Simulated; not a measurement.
# CdHg3Te4: one candidate of a structure search, part 2 of 3

Where does this trial cell of CdHg3Te4 go when cell and atoms are let free?

DFT PBE, scalar-relativistic, plane waves, PAW. Earlier steps stand in the parts before.

**3. Rough relaxation on the coarse mesh**

The input, input.yaml:

```yaml
crystal:
  lattice:
    - [4.41479811, 0.0, 0.0]
    - [0.0, 4.41479811, 0.0]
    - [0.0, 0.0, 12.48693473]
  atoms:
    - { symbol: Cd, position: [0.0, 0.0, 0.0] }
    - { symbol: Hg, position: [0.5, 0.5, 0.25] }
    - { symbol: Hg, position: [0.0, 0.0, 0.5] }
    - { symbol: Hg, position: [0.5, 0.5, 0.75] }
    - { symbol: Te, position: [0.5, 0.0, 0.375] }
    - { symbol: Te, position: [0.0, 0.5, 0.625] }
    - { symbol: Te, position: [0.5, 0.0, 0.875] }
    - { symbol: Te, position: [0.0, 0.5, 0.125] }
basis:
  ecutwfc: 420
kpoints:
  mp_grid: { grid: [4, 4, 2] }
hamiltonian:
  xc: pbe
scf:
  occupations: { method: gaussian, width: 0.1 }
  lower_state_search: "off"
output:
  forces: true
  stress: true
  eigenvalues: true
relax:
  adjacent_minimum: "off"
  f_tol: 0.04
  max_steps: 70
  cell: { stress_tol: 0.4 }
```

Run with:

```console
$ dft run input.yaml --threads 1 --pin off --max-ram 2560MiB --backend cpu --events-out ev --progress --plain --runs-dir out
```

Output:

```text
Warning: RAYON_NUM_THREADS=1 ignored (pool sized by the plan → 1); use --threads N
Engine: dft, x86_64-unknown-linux-gnu
Pseudopotentials: kind: paw
Pseudopotential: Cd, paw, valence charge 20, recommended cutoff 420 eV (normal), Cd.paw
Pseudopotential: Hg, paw, valence charge 20, recommended cutoff 420 eV (normal), Hg.paw
Pseudopotential: Te, paw, valence charge 16, recommended cutoff 420 eV (normal), Te.paw
Functional definition: PBE
  parameter kappa = 0.804
  parameter beta = 0.06672455060314922
  exchange = pbe_x(kappa = kappa, mu = beta*pi^2/3)
  correlation = pbe_c(beta = beta)
Crystal: 8 atoms, lattice volume = 243.376 Å³
Basis set: ecut = 420 eV, 4801 PW (Γ), exchange–correlation on 60×60×180 points (8 copies of the dense FFT grid, shifted against one another)
Bands: 87, of which v1, the nominal top of the filled ones, is band 72 counted from 1 (71 counted from 0)
Symmetry: 8 space group operations
Space group: P-4m2 (ITA 115), of the structure as read, at distance tolerance 6.2e-5 Å
k-points: 12 of 32
Non-local potential: Cd, projectors of the file, l = 0: 3, l = 1: 2, l = 2: 2, l = 3: 1
Non-local potential: Hg, projectors of the file, l = 0: 3, l = 1: 2, l = 2: 2, l = 3: 1
Non-local potential: Te, projectors of the file, l = 0: 2, l = 1: 2, l = 2: 2, l = 3: 2
PAW form: soft (Blöchl's): semilocal exchange-correlation on the pseudo side does not see the compensation charge
PAW one-centre angular grid: Cd, 590 points (default); XC on 64 Gauss nodes
PAW one-centre angular grid: Hg, 590 points (default); XC on 64 Gauss nodes
PAW one-centre angular grid: Te, 590 points (default); XC on 64 Gauss nodes
Initial density: superposition of atomic densities (neutral atoms: chi_scale 0, normalization atom), corrected by the library's trained network
Initial wavefunctions: pseudopotential atomic-orbital guess
Functional: x = pbe(κ = 0.804, μ = 0.2195149727645171), c = pbe(β = 0.06672455060314922)
SCF iter   1: F=—  HF=-77615.091427 eV  |F-HF|=—  |Δ(HF+E_count)|=         —  Δρ=1.04e-3  dr2=4.07e-3  ethr=1.77e-3  ⟨swp⟩=7.0  Hψ=4164  notcnv=0  defer=15
preconditioner: auto → LDOS  [insulator: Δε(μ)=0.790 eV  Ē_g=11.150 eV  σ=0.100 eV  W_gap=0.66  n_scr=64 (ndim 8)  ℏωp=20.2 eV  f_vac=0.154  D(μ)=1.02/eV (n_scr^D=2)  ε∞_Penn≈4.3  β→1.0]
SCF iter   2: F=—  HF=-77615.094362 eV  |F-HF|=—  |Δ(HF+E_count)|=   2.94e-3  Δρ=7.67e-4  dr2=3.12e-3  ethr=2.83e-6  ⟨swp⟩=3.2  Hψ=2275  notcnv=0  defer=20
SCF iter   3: F=—  HF=-77615.093713 eV  |F-HF|=—  |Δ(HF+E_count)|=   6.49e-4  Δρ=2.69e-4  dr2=3.95e-4  ethr=2.16e-6  ⟨swp⟩=2.0  Hψ=1753  notcnv=0  defer=20
SCF iter   4: F=—  HF=-77615.093637 eV  |F-HF|=—  |Δ(HF+E_count)|=   7.60e-5  Δρ=6.03e-5  dr2=8.17e-6  ethr=2.74e-7  ⟨swp⟩=2.0  Hψ=1488  notcnv=0  defer=20
SCF iter   5: F=—  HF=-77615.093475 eV  |F-HF|=—  |Δ(HF+E_count)|=   1.62e-4  Δρ=3.87e-5  dr2=3.71e-6  ethr=5.67e-9  ⟨swp⟩=2.0  Hψ=1765  notcnv=0  defer=20
SCF iter   6: F=-77615.093474 eV  HF=-77615.093474 eV  |F-HF|=4.75e-8  |Δ(HF+E_count)|=   9.27e-7  Δρ=4.99e-6  dr2=4.51e-8  ethr=6.94e-11  ⟨swp⟩=10.8  Hψ=6232  notcnv=0
SCF 1 converged in 6 iterations: F = -77615.093474 eV  dr2 = 4.51e-8
relax step   1: F+E_penalty+E_count = -77615.09347426 eV  Δ(F+E_penalty+E_count) = +0.000e0 eV  max|allowed force component| = 1.736e-1 eV/Å  Δτ_max = 0.0000 Å  P = +10.473 GPa  Ω = 243.376 Å³  (6 SCF iters, dr2 threshold 1.00e-7 eV, accepted)
Crystal: 8 atoms, lattice volume = 280.105 Å³
Basis set: ecut = 420 eV, 5435 PW (Γ), exchange–correlation on 60×60×180 points (8 copies of the dense FFT grid, shifted against one another)
Initial density: handed on by an earlier stage of this run
Initial wavefunctions: those handed on with the density
iter 1 solved again at ethr=2.61e-4 eV; its pass at ethr=3.10e-3 eV (dr2=3.76e-1 eV) is discarded
SCF iter   1: F=—  HF=-77616.450377 eV  |F-HF|=—  |Δ(HF+E_count)|=         —  Δρ=5.33e-3  dr2=3.78e-1  ethr=2.61e-4  ⟨swp⟩=2.3  Hψ=5305  notcnv=0
preconditioner: auto → LDOS  [insulator: Δε(μ)=0.731 eV  Ē_g=10.547 eV  σ=0.100 eV  W_gap=0.65  n_scr=74 (ndim 8)  ℏωp=18.8 eV  f_vac=0.201  D(μ)=0.97/eV (n_scr^D=2)  ε∞_Penn≈4.2  β→1.0]
SCF iter   2: F=—  HF=-77616.472345 eV  |F-HF|=—  |Δ(HF+E_count)|=   2.20e-2  Δρ=5.99e-3  dr2=4.16e-1  ethr=2.61e-4  ⟨swp⟩=4.0  Hψ=2401  notcnv=0  defer=16
SCF iter   3: F=—  HF=-77616.384806 eV  |F-HF|=—  |Δ(HF+E_count)|=   8.75e-2  Δρ=8.15e-4  dr2=3.30e-3  ethr=2.61e-4  ⟨swp⟩=2.4  Hψ=1601  notcnv=0  defer=105
SCF iter   4: F=—  HF=-77616.384274 eV  |F-HF|=—  |Δ(HF+E_count)|=   5.32e-4  Δρ=2.88e-4  dr2=3.54e-4  ethr=2.29e-6  ⟨swp⟩=2.0  Hψ=1492  notcnv=0  defer=105
SCF iter   5: F=—  HF=-77616.384126 eV  |F-HF|=—  |Δ(HF+E_count)|=   1.48e-4  Δρ=6.71e-5  dr2=1.12e-5  ethr=2.46e-7  ⟨swp⟩=2.0  Hψ=1492  notcnv=0  defer=105
SCF iter   6: F=—  HF=-77616.384131 eV  |F-HF|=—  |Δ(HF+E_count)|=   4.54e-6  Δρ=1.47e-5  dr2=8.11e-7  ethr=7.78e-9  ⟨swp⟩=2.0  Hψ=1720  notcnv=0  defer=105
SCF iter   7: F=-77616.384131 eV  HF=-77616.384131 eV  |F-HF|=1.80e-8  |Δ(HF+E_count)|=   2.93e-7  Δρ=4.07e-6  dr2=6.95e-8  ethr=5.56e-10  ⟨swp⟩=11.9  Hψ=5007  notcnv=0
SCF 2 converged in 7 iterations: F = -77616.384131 eV  dr2 = 6.95e-8
relax step   2: F+E_penalty+E_count = -77616.38413086 eV  Δ(F+E_penalty+E_count) = -1.291e0 eV  max|allowed force component| = 4.795e-2 eV/Å  Δτ_max = 0.0200 Å  P = +1.920 GPa  Ω = 280.105 Å³  energy of the carried Pulay correction = -8.504e-3 eV  (7 SCF iters, dr2 threshold 8.00e-7 eV, accepted)
Crystal: 8 atoms, lattice volume = 289.937 Å³
Basis set: ecut = 420 eV, 5659 PW (Γ), exchange–correlation on 60×60×180 points (8 copies of the dense FFT grid, shifted against one another)
iter 1 solved again at ethr=1.38e-5 eV; its pass at ethr=3.10e-3 eV (dr2=1.99e-2 eV) is discarded
SCF iter   1: F=—  HF=-77616.460926 eV  |F-HF|=—  |Δ(HF+E_count)|=         —  Δρ=1.14e-3  dr2=2.04e-2  ethr=1.38e-5  ⟨swp⟩=2.2  Hψ=4877  notcnv=0
preconditioner: auto → LDOS  [insulator: Δε(μ)=0.754 eV  Ē_g=10.340 eV  σ=0.100 eV  W_gap=0.62  n_scr=74 (ndim 8)  ℏωp=18.5 eV  f_vac=0.206  D(μ)=0.96/eV (n_scr^D=2)  ε∞_Penn≈4.2  β→1.0]
SCF iter   2: F=—  HF=-77616.461827 eV  |F-HF|=—  |Δ(HF+E_count)|=   9.01e-4  Δρ=1.21e-3  dr2=2.20e-2  ethr=1.38e-5  ⟨swp⟩=2.0  Hψ=1402  notcnv=0
SCF iter   3: F=—  HF=-77616.457510 eV  |F-HF|=—  |Δ(HF+E_count)|=   4.32e-3  Δρ=1.76e-4  dr2=1.26e-4  ethr=1.38e-5  ⟨swp⟩=2.2  Hψ=1353  notcnv=0  defer=1
SCF iter   4: F=—  HF=-77616.457559 eV  |F-HF|=—  |Δ(HF+E_count)|=   4.93e-5  Δρ=7.63e-5  dr2=2.08e-5  ethr=8.76e-8  ⟨swp⟩=2.0  Hψ=1723  notcnv=0  defer=1
SCF iter   5: F=-77616.457555 eV  HF=-77616.457555 eV  |F-HF|=1.63e-7  |Δ(HF+E_count)|=   4.20e-6  Δρ=1.45e-5  dr2=5.09e-7  ethr=5.56e-10  ⟨swp⟩=9.1  Hψ=5888  notcnv=0
SCF 3 converged in 5 iterations: F = -77616.457555 eV  dr2 = 5.09e-7
relax step   3: F+E_penalty+E_count = -77616.45755491 eV  Δ(F+E_penalty+E_count) = -7.342e-2 eV  max|allowed force component| = 1.371e-2 eV/Å  Δτ_max = 0.0082 Å  P = +0.523 GPa  Ω = 289.937 Å³  energy of the carried Pulay correction = -1.058e-2 eV  (5 SCF iters, dr2 threshold 8.00e-7 eV, accepted)
Crystal: 8 atoms, lattice volume = 293.818 Å³
Basis set: ecut = 420 eV, 5741 PW (Γ), exchange–correlation on 60×60×180 points (8 copies of the dense FFT grid, shifted against one another)
iter 1 solved again at ethr=2.62e-6 eV; its pass at ethr=3.10e-3 eV (dr2=3.77e-3 eV) is discarded
SCF iter   1: F=—  HF=-77616.464520 eV  |F-HF|=—  |Δ(HF+E_count)|=         —  Δρ=4.75e-4  dr2=3.80e-3  ethr=2.62e-6  ⟨swp⟩=2.2  Hψ=4843  notcnv=0
preconditioner: auto → LDOS  [insulator: Δε(μ)=0.744 eV  Ē_g=10.275 eV  σ=0.100 eV  W_gap=0.58  n_scr=74 (ndim 8)  ℏωp=18.4 eV  f_vac=0.209  D(μ)=0.95/eV (n_scr^D=2)  ε∞_Penn≈4.2  β→1.0]
SCF iter   2: F=—  HF=-77616.464723 eV  |F-HF|=—  |Δ(HF+E_count)|=   2.03e-4  Δρ=5.11e-4  dr2=4.26e-3  ethr=2.62e-6  ⟨swp⟩=2.0  Hψ=1597  notcnv=0
SCF iter   3: F=—  HF=-77616.463918 eV  |F-HF|=—  |Δ(HF+E_count)|=   8.05e-4  Δρ=7.87e-5  dr2=3.73e-5  ethr=2.62e-6  ⟨swp⟩=2.1  Hψ=1292  notcnv=0
SCF iter   4: F=—  HF=-77616.464015 eV  |F-HF|=—  |Δ(HF+E_count)|=   9.68e-5  Δρ=3.10e-5  dr2=3.41e-6  ethr=2.59e-8  ⟨swp⟩=2.0  Hψ=1723  notcnv=0
SCF iter   5: F=-77616.464015 eV  HF=-77616.464015 eV  |F-HF|=3.08e-8  |Δ(HF+E_count)|=   5.88e-7  Δρ=6.76e-6  dr2=1.20e-7  ethr=5.50e-10  ⟨swp⟩=8.8  Hψ=4608  notcnv=0
SCF 4 converged in 5 iterations: F = -77616.464015 eV  dr2 = 1.20e-7
relax step   4: F+E_penalty+E_count = -77616.46401451 eV  Δ(F+E_penalty+E_count) = -6.460e-3 eV  max|allowed force component| = 3.027e-3 eV/Å  Δτ_max = 0.0046 Å  P = +0.037 GPa  Ω = 293.818 Å³  energy of the carried Pulay correction = -1.138e-2 eV  (5 SCF iters, dr2 threshold 7.92e-7 eV, accepted)
Basis set: ecut = 420 eV, 5741 PW (Γ), exchange–correlation on 64×64×180 points (8 copies of the dense FFT grid, shifted against one another)
Initial wavefunctions: pseudopotential atomic-orbital guess (no wavefunctions were taken with the density)
iter 1 solved again at ethr=3.82e-7 eV; its pass at ethr=3.10e-3 eV (dr2=5.49e-4 eV) is discarded
SCF iter   1: F=—  HF=-77616.445168 eV  |F-HF|=—  |Δ(HF+E_count)|=         —  Δρ=5.30e-4  dr2=3.73e-5  ethr=3.82e-7  ⟨swp⟩=3.4  Hψ=6616  notcnv=0
preconditioner: auto → LDOS  [insulator: Δε(μ)=0.748 eV  Ē_g=10.272 eV  σ=0.100 eV  W_gap=0.58  n_scr=74 (ndim 8)  ℏωp=18.4 eV  f_vac=0.207  D(μ)=0.95/eV (n_scr^D=2)  ε∞_Penn≈4.2  β→1.0]
SCF iter   2: F=—  HF=-77616.473131 eV  |F-HF|=—  |Δ(HF+E_count)|=   2.80e-2  Δρ=4.65e-5  dr2=8.67e-6  ethr=2.59e-8  ⟨swp⟩=2.9  Hψ=1910  notcnv=0
SCF iter   3: F=—  HF=-77616.473287 eV  |F-HF|=—  |Δ(HF+E_count)|=   1.56e-4  Δρ=1.92e-5  dr2=8.99e-7  ethr=6.02e-9  ⟨swp⟩=2.0  Hψ=1873  notcnv=0
SCF iter   4: F=—  HF=-77616.473296 eV  |F-HF|=—  |Δ(HF+E_count)|=   8.97e-6  Δρ=1.52e-5  dr2=6.52e-7  ethr=6.25e-10  ⟨swp⟩=2.0  Hψ=1873  notcnv=0
SCF iter   5: F=-77616.473296 eV  HF=-77616.473296 eV  |F-HF|=1.14e-8  |Δ(HF+E_count)|=   1.84e-8  Δρ=1.07e-6  dr2=3.52e-9  ethr=3.56e-12  ⟨swp⟩=5.8  Hψ=5538  notcnv=0
SCF 5 converged in 5 iterations: F = -77616.473296 eV  dr2 = 3.52e-9
relax step   5: F+E_penalty+E_count = -77616.47329556 eV  Δ(F+E_penalty+E_count) = -9.281e-3 eV  max|allowed force component| = 3.222e-3 eV/Å  Δτ_max = 0.0000 Å  P = +0.049 GPa  Ω = 293.818 Å³  stress off target by 6.43e-2 GPa  SCF on the basis re-selected at this cell (its energy is not comparable with the rows above)  (5 SCF iters)
basis re-selected at this cell: Δ(F+E_penalty+E_count) = -9.281e-3 eV, ΔP = +0.012 GPa vs the last step (what re-selecting the basis moved, of the pressure what is left beyond the Pulay correction that the steps carried, after the strain that the cell walked since its last selection, with what the two solves' SCF thresholds leave and, on support functions, any second-order correction that the steps lacked; it is no measure of the basis error at this ecutwfc). The dense FFT grid was sized anew with the basis: this SCF ran on 32×32×90 points, the steps before it on 30×30×90, so part of this shift can come from that change (see relax.cell in the input reference). This SCF's stress stands 6.43e-2 GPa from its target on what of the cell is left free (relax.cell.stress_tol is 4.00e-1 GPa) and its largest allowed force component is 3.22e-3 eV/Å (relax.f_tol is 4.00e-2 eV/Å): within both
SCF converged after 5 iterations
Free energy (F): -77616.473296 eV
Harris-Foulkes:  -77616.473296 eV  (|F-HF|=1.14e-8)
Internal energy: -77616.468525 eV  (E = F + TS)
E sigma→0 (E₀):  -77616.470910 eV
Entropy (-TS):   -0.004771 eV (-0.596 meV/atom)
Fermi energy:    7.223239 eV
--- Per-component energies (eV) ---
  E_band       = -3238.798380
  E_kinetic    = 3032.918479
  E_local      = -20540.028333  (includes V_loc(G=0)·N_el)
  E_nonlocal   = -989.681239
  E_hartree    = 10031.314131
  E_xc         = -1331.993695
  E_vxc        = -1420.702580  (∫ρ·V_xc dr)
  E_paw        = -52566.269778  (= ΣΔE_a)
  E_vpaw       = -3383.937598  (= ΣTr[D̂ρ^β])
  E_aug_tail   = 0.001989  (compensation charges beyond the density's cutoff)
  E_ewald      = -15252.730079
  E_smearing   = -0.004771  (= −TS)
  E_closure    = 0.000000  (closes the sum)
  Σ components = -77616.473296   (vs F -77616.473296, Δ=0.00e0)
--- Forces (eV/Å), atoms counted from 1 ---
  atom   1  Cd    -0.00000000     0.00000000     0.00000000
  atom   2  Hg    -0.00000000     0.00000000    -0.00168527
  atom   3  Hg    -0.00000000     0.00000000     0.00000000
  atom   4  Hg    -0.00000000     0.00000000     0.00168527
  atom   5  Te     0.00000000     0.00000000     0.00091722
  atom   6  Te     0.00000000     0.00000000    -0.00091722
  atom   7  Te     0.00000000     0.00000000    -0.00322229
  atom   8  Te     0.00000000     0.00000000     0.00322229
  max |Σ_I F_I| component: 3.39e-16 eV/Å
--- Stress (GPa, compression-positive) ---
        0.064269       0.000000      -0.000000
        0.000000       0.064269       0.000000
       -0.000000       0.000000       0.018383
  P = ⅓ Tr σ = 0.0490 GPa (0.490 kbar)
--- Band table (eV; the first three rows and the last of 12) ---
  k-point 0: bands = ["-107.2910", "-107.2852", "-107.2852", "-95.0480", "-56.1123", "-56.1083", "-56.1083", "-55.7480", "-55.7472", "-55.7472", "-55.7435", "-55.7435", "-55.7432", "-55.7432", "-55.7397", "-55.7397", "-29.2034", "-29.2034", "-29.2032", "-29.2032", "-29.2008", "-29.2007", "-29.1982", "-29.1979", "-29.1925", "-29.1923", "-29.0884", "-29.0884", "-29.0868", "-29.0868", "-29.0669", "-29.0667", "-29.0654", "-29.0654", "-29.0597", "-29.0595", "-4.0795", "-3.8036", "-3.7430", "-3.4756", "-1.0861", "-1.0861", "-0.9729", "-0.9264", "-0.9207", "0.4212", "0.4256", "0.4256", "0.5050", "0.5163", "0.5163", "0.6218", "0.6218", "0.6669", "0.7558", "0.8134", "0.8232", "0.8452", "0.8613", "1.0553", "2.4685", "3.9354", "4.3616", "5.2937", "5.2937", "6.0384", "6.0384", "6.1594", "6.1594", "6.6468", "7.1840", "7.1840", "7.2090", "9.0713", "9.1179", "9.5262", "9.8787", "10.3827", "10.4163", "11.6391", "11.6391", "11.6413", "13.3483", "13.3483", "13.3658", "13.3658", "13.8796"]
  k-point 1: bands = ["-107.2910", "-107.2852", "-107.2852", "-95.0480", "-56.1123", "-56.1083", "-56.1083", "-55.7480", "-55.7472", "-55.7472", "-55.7435", "-55.7435", "-55.7432", "-55.7432", "-55.7397", "-55.7397", "-29.2034", "-29.2034", "-29.2032", "-29.2032", "-29.2008", "-29.2007", "-29.1982", "-29.1979", "-29.1925", "-29.1923", "-29.0884", "-29.0884", "-29.0868", "-29.0868", "-29.0669", "-29.0667", "-29.0654", "-29.0654", "-29.0597", "-29.0595", "-4.0357", "-3.9394", "-3.5646", "-3.5615", "-1.0861", "-1.0861", "-0.9728", "-0.9262", "-0.9207", "0.4112", "0.4222", "0.4222", "0.5244", "0.5244", "0.5261", "0.6170", "0.6170", "0.6886", "0.7682", "0.8205", "0.8232", "0.8454", "0.8612", "0.9500", "2.8411", "3.1953", "5.2454", "5.4696", "5.4696", "5.5601", "5.5601", "5.7118", "6.7416", "6.7416", "6.8855", "6.8855", "8.2038", "8.4500", "9.1476", "9.4523", "10.0365", "10.1447", "10.9770", "11.0314", "12.1511", "12.1511", "12.1664", "12.1664", "14.4793", "14.5711", "14.7868"]
  k-point 2: bands = ["-107.2910", "-107.2852", "-107.2852", "-95.0480", "-56.1123", "-56.1083", "-56.1083", "-55.7480", "-55.7472", "-55.7472", "-55.7435", "-55.7435", "-55.7433", "-55.7432", "-55.7398", "-55.7397", "-29.2035", "-29.2034", "-29.2033", "-29.2032", "-29.2007", "-29.2007", "-29.1980", "-29.1978", "-29.1925", "-29.1924", "-29.0886", "-29.0884", "-29.0868", "-29.0867", "-29.0669", "-29.0667", "-29.0655", "-29.0654", "-29.0596", "-29.0594", "-3.9276", "-3.7244", "-3.6746", "-3.4897", "-1.0826", "-1.0443", "-0.9546", "-0.9342", "-0.8733", "0.4492", "0.4636", "0.4802", "0.5153", "0.5377", "0.5902", "0.6140", "0.7146", "0.7508", "0.7867", "0.8113", "0.8284", "0.8330", "0.8401", "1.1308", "2.4421", "3.1868", "3.5085", "4.7269", "4.8230", "5.6090", "6.0812", "6.1456", "6.1735", "6.2858", "6.4620", "6.9819", "8.4417", "8.7319", "9.0503", "9.6583", "11.2453", "11.4797", "11.5999", "11.6692", "11.9480", "12.3767", "12.7896", "12.8042", "12.8807", "12.9190", "14.2210"]
  k-point 11: bands = ["-107.2910", "-107.2852", "-107.2852", "-95.0480", "-56.1123", "-56.1083", "-56.1083", "-55.7480", "-55.7473", "-55.7473", "-55.7435", "-55.7435", "-55.7433", "-55.7433", "-55.7398", "-55.7398", "-29.2038", "-29.2037", "-29.2034", "-29.2032", "-29.2005", "-29.2005", "-29.1975", "-29.1975", "-29.1925", "-29.1925", "-29.0889", "-29.0885", "-29.0865", "-29.0865", "-29.0669", "-29.0669", "-29.0658", "-29.0654", "-29.0592", "-29.0592", "-3.4974", "-3.4974", "-3.4684", "-3.4684", "-1.0232", "-0.9859", "-0.9331", "-0.8013", "-0.8013", "0.5720", "0.5959", "0.6242", "0.6365", "0.6365", "0.6604", "0.7018", "0.7400", "0.7985", "0.8441", "0.8519", "0.9833", "0.9833", "1.2390", "1.2390", "2.2238", "2.2668", "2.2815", "3.0031", "5.1517", "5.1537", "5.1685", "5.1685", "5.1805", "5.1805", "5.2360", "5.2483", "9.5562", "9.6731", "9.6891", "10.3504", "10.5101", "10.5101", "10.6516", "10.6516", "14.2255", "14.3349", "14.3444", "14.3497", "14.3497", "14.4059", "14.4059"]
--- Relaxed structure (4 steps of the walk, 4 accepted, 1 SCFs on fresh bases) ---
  F+E_penalty+E_count = -77616.47329556 eV   max|allowed force component| = 3.222e-3 eV/Å   (the final SCF, on the basis selected at the relaxed cell)
  cell:  # Å, volume = 293.8180 Å³
    - [4.723267973188235, 0.0, -1.0979819871284862e-33]
    - [0.0, 4.723267973188235, 0.0]
    - [-3.105562036219388e-33, 0.0, 13.170223780729867]
  atoms:
    - { symbol: Cd, position: [-2.6573404735607626e-33, 0.0, 5.209615630715342e-20] }
    - { symbol: Hg, position: [0.5, 0.5, 0.24949008327140157] }
    - { symbol: Hg, position: [4.863440882097227e-34, 0.0, 0.5] }
    - { symbol: Hg, position: [0.5, 0.5, 0.7505099167285985] }
    - { symbol: Te, position: [0.5, 0.0, 0.37468720721708076] }
    - { symbol: Te, position: [7.903517453106847e-34, 0.5, 0.6253127927829193] }
    - { symbol: Te, position: [0.5, 0.0, 0.8762260806713065] }
    - { symbol: Te, position: [-5.919969735250794e-34, 0.5, 0.12377391932869358] }
```

Wall time 53 s (1 thread of Intel Xeon 6975P-C (Granite Rapids), shared host); peak memory 0.65 GiB.

Step by step:

| step | E - E(step 1) (eV/cell) | largest force component (eV/Å) | pressure (GPa) | volume (Å³) |
| --- | --- | --- | --- | --- |
| 1 | 0.0000 | 0.1736 | 10.47 | 243.38 |
| 2 | -1.2907 | 0.0479 | 1.92 | 280.11 |
| 3 | -1.3641 | 0.0137 | 0.52 | 289.94 |
| 4 | -1.3705 | 0.0030 | 0.04 | 293.82 |
| 5 | -1.3798 | 0.0032 | 0.05 | 293.82 |

Step 1 is the start. Step 5 repeats the geometry before it on a plane-wave basis chosen anew for that cell, so its energy need not be comparable with the rows above.

|  | before | after | change |
| --- | --- | --- | --- |
| a (Å) | 4.415 | 4.723 | +7.0 % |
| b (Å) | 4.415 | 4.723 | +7.0 % |
| c (Å) | 12.487 | 13.170 | +5.5 % |
| volume (Å³/atom) | 30.42 | 36.73 | +20.7 % |
| shortest distance (Å) | 2.704 | 2.870 | +6.1 % |
| space group (0.01 Å) | P-4m2 | P-4m2 | same |

Forces and stress were held to the start's 8 operations: a distortion of lower symmetry was not tested.

(Part 2 of 3 ends here.)
